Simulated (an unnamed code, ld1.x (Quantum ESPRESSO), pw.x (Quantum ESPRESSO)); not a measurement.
Equation-of-state test of one RRKJ potential (N (Z = 7))

```json
{"Element": "N", "Generator": "ld1.x (Quantum ESPRESSO) 7.5", "Type": "norm-conserving RRKJ (Kleinman–Bylander form)", "Functional": "PBE", "Relativity": "scalar-relativistic", "Frozen core": "[He]", "Valence charge": "5", "Reference configuration": "2s2 2p3", "Partial waves": "2s (bound): rc 0.95 bohr; 2p (bound): rc 1.50 bohr", "Local potential": "all-electron potential smoothed inside 1.20 bohr (lloc = -1)", "Core correction": "none"}
```

Crystal test: bcc N in pw.x 7.5, no spin, 18³ k-points, Fermi–Dirac smearing 0.01 Ry, cutoffs 135/540 Ry. The reference is all-electron LAPW (unnamed code) with the same functional, mesh and smearing; V0 and B0 come from Birch–Murnaghan fits to the pressures at five volumes. Errors are pseudo minus all-electron; Δ is the rms difference of the E(V) curves that follow from these fits, minima aligned, over ±6 % about the mean V0. Mesh and smearing are coarse, so the numbers serve the comparison and aren't converged zero-temperature values; the lattice is a test structure that the element need not adopt. Spin polarisation is left out.

All-electron: a0 = 2.438 Å (V0 = 7.24 Å³/atom), B0 = 184.8 GPa.

Q: How far does the potential miss the all-electron equation of state?

A: mean pressure error (GPa): +1.32; a0 (Å): 2.443; a0 error (%): +0.24; B0 error (%): -0.5; Δ (meV/atom): 2.1.

```csv
V (Å³/atom),P all-electron (GPa),P pseudo (GPa)
6.885,10.40,11.95
7.066,4.82,6.24
7.247,-0.09,1.22
7.428,-4.43,-3.22
7.609,-8.24,-7.13
```

Q: At the middle volume, how do free energy and pressure move when the wave cutoff is lowered (ecutrho kept at four times it)?

A:

| cutoff (Ry) | shift of F (meV/atom) | shift of P (GPa) |
| --- | --- | --- |
| 61 | +361.9 | -23.87 |
| 81 | +76.9 | -7.66 |
| 108 | +5.5 | -1.02 |

The run at the middle volume (195 k-points, 5 iterations) took about 18 s on one core of a shared host (Neoverse-V1, 32 threads, 247 GiB, load 20).
